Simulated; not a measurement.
Input and command of a calculation (plane waves; scalar-relativistic PAW potentials unless the input names others):

```yaml
crystal:
  lattice:
    - [0.0, 3.3992919954, 3.3992919954]
    - [3.3992919954, 0.0, 3.3992919954]
    - [3.3992919954, 3.3992919954, 0.0]
  atoms:
    - { symbol: Sn, position: [0.75, 0.75, 0.75] }
    - { symbol: Sn, position: [0.25, 0.25, 0.25] }
    - { symbol: Ge, position: [0.0, 0.0, 0.0] }
basis:
  ecutwfc: 420
kpoints:
  mp_grid: { grid: [12, 12, 12] }
hamiltonian:
  xc: lda
scf:
  occupations: { method: fermi_dirac, width: 0.15 }
  max_iter: "yes please"
output:
  forces: true
  eigenvalues: true
  stress: true
```

```bash
dft run input.yaml --threads 2 --pin off --max-ram 7168MiB --backend cpu --events-out ev --progress --plain --runs-dir out
```

Question: Will this input run?

Answer: The program refuses it, because of a value of the wrong type (scf.max_iter: not typed → "yes please"). Without that key it is accepted.

Abridged log:
```
Error: YAML parse error: error: line 18 column 13: invalid u64
  --> <input>:18:13
   |
16 | scf:
17 |   occupations: { method: fermi_dirac, width: 0.15 }
18 |   max_iter: "yes please"
   |             ^ invalid u64
19 | output:
20 |   forces: true
   |
```